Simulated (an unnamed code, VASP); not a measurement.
## Two plane-wave programs on Ni

```
Ni
1.0
     3.93076    0.00000    0.00000
    -1.96538    3.40414    0.00000
     0.00000    0.00000    2.36405
Ni
3
Direct
  0.00000 0.00000 0.00000
  0.33333 0.66667 0.50000
  0.66667 0.33333 0.50000
```

Alike in both runs: task single point; functional PBEsol; k mesh 10 × 10 × 15; occupations fermi-dirac, width 0.1 eV; no spin polarisation.

|  | VASP | unnamed code |
| --- | --- | --- |
| version | VASP 6.6.1 | unnamed code |
| potentials or method | VASP PAW PBE potentials, release 64 (Ni) | plane waves (420 eV) with PAW, scalar-relativistic |
| plane-wave cutoff (eV) | 520 | 420 |
| valence electrons in the cell | 30 | 54 |

|  | VASP | unnamed code | unnamed code less VASP |
| --- | --- | --- | --- |
| pressure (GPa) | 0.0 | 0.0 | +0.02 |
| largest component of the traceless stress (GPa) | 0.19 | 0.12 | -0.069 |

The two sets of potentials don't hold the same shells in valence. The unnamed code warned: «pseudo_functional_mismatch».

Caveats: the PAW data sets were made with another functional, which shifts forces and pressure a little (VASP); the run has no spin polarisation. Spin polarisation is off, so any magnetic state and its effect on volume and gap are missing.

Cost of the runs:

|  | VASP | unnamed code |
| --- | --- | --- |
| wall time | not given | 4.2 s |
| run on | 1 core | 2 threads |
| processor | Intel Xeon Platinum 8259CL (Skylake/Cascade Lake) | Intel Xeon Platinum 8375C (Ice Lake) |
| launch command | `mpirun -np 1 vasp_std > vasp.out` | not recorded |

Each run was timed once on a shared host, so it is rough. A run may also have computed things that aren't shown. The unnamed code was a development build. These times show the scale of the cost.
